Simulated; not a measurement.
Theory: DFT PBE, scalar-relativistic, plane waves, PAW. Settings: cutoff 420 eV, Γ-centred meshes spaced at most about 0.3 Å⁻¹, and about 0.25 Å⁻¹ or finer for metals (2π included), Gaussian smearing. No spin polarisation.

Each guess is relaxed in cell and atoms at zero pressure, on a coarse mesh first where it starts far from rest and then on a converged one. The steps can't lower the symmetry of the start, but it can rise. Energies are static (0 K, no zero-point motion).

Two unrelaxed guesses for ZrPdSe4:

A.

```cif
data_structure
_symmetry_space_group_name_H-M 'I4/mmm'
_symmetry_Int_Tables_number 139
_cell_length_a 7.0727
_cell_length_b 7.0727
_cell_length_c 6.7104
_cell_angle_alpha 90.000
_cell_angle_beta 90.000
_cell_angle_gamma 90.000
_cell_volume 335.67
loop_
_atom_site_label
_atom_site_type_symbol
_atom_site_symmetry_multiplicity
_atom_site_Wyckoff_symbol
_atom_site_fract_x
_atom_site_fract_y
_atom_site_fract_z
_atom_site_occupancy
Zr1 Zr 2 a 0.00000 0.00000 0.00000 1
Pd1 Pd 2 b 0.00000 0.00000 0.50000 1
Se1 Se 8 j 0.31342 0.00000 0.50000 1
```

B.

```cif
data_structure
_symmetry_space_group_name_H-M 'F-43m'
_symmetry_Int_Tables_number 216
_cell_length_a 8.1911
_cell_length_b 8.1911
_cell_length_c 8.1911
_cell_angle_alpha 90.000
_cell_angle_beta 90.000
_cell_angle_gamma 90.000
_cell_volume 549.57
loop_
_atom_site_label
_atom_site_type_symbol
_atom_site_symmetry_multiplicity
_atom_site_Wyckoff_symbol
_atom_site_fract_x
_atom_site_fract_y
_atom_site_fract_z
_atom_site_occupancy
Zr1 Zr 4 c 0.25000 0.25000 0.25000 1
Pd1 Pd 4 a 0.00000 0.00000 0.00000 1
Se1 Se 16 e 0.62524 0.12524 0.12524 1
```

Question: Where do they end, and which end is lower?

Answer: A ends lower, by 32 meV/atom. A: I4/mmm at 28.0 Å³/atom → I4/mmm at 25.4 Å³/atom; B: F-43m at 22.9 Å³/atom → F-43m at 20.3 Å³/atom. Counting Se atoms around Pd and Zr (those within 1.25 times the shortest such distance or 1.15 times the sum of covalent radii; a plus sign parts nearer from farther groups; the shortest distance is added where it is long for a bond), the end of A has Zr 8+8 from 3.5 Å, Pd 4 and the end of B has Zr 12, Pd 12 from 3.3 Å. End of A. Conventional cell: a = 7.693 Å, c = 5.152 Å. Zr is surrounded by 2 Pd at 2.58 Å, 8 Se at 3.53 Å and 8 Se at 4.11 Å; around Pd lie 4 Se at 2.41 Å and 2 Zr at 2.58 Å; Se has 1 Pd at 2.41 Å. End of B. Conventional cell: a = 7.869 Å. Zr has 12 Se at 3.26 Å and 4 Pd at 3.41 Å; Pd has 12 Se at 3.26 Å and 4 Zr at 3.41 Å; Se is surrounded by 6 Se at 2.78 Å, 3 Pd at 3.26 Å and 3 Zr at 3.26 Å.

Ends held by symmetry can be saddle points. Neither end is the lowest form computed: that has space group I422 (No. 97) and lies 0.87 eV/atom below the better end. Even the lowest of the cells shown lies +0.39 eV/atom against the elements. Some structure types and database cells were kept out of the candidates from the start, so a known form may be missing.
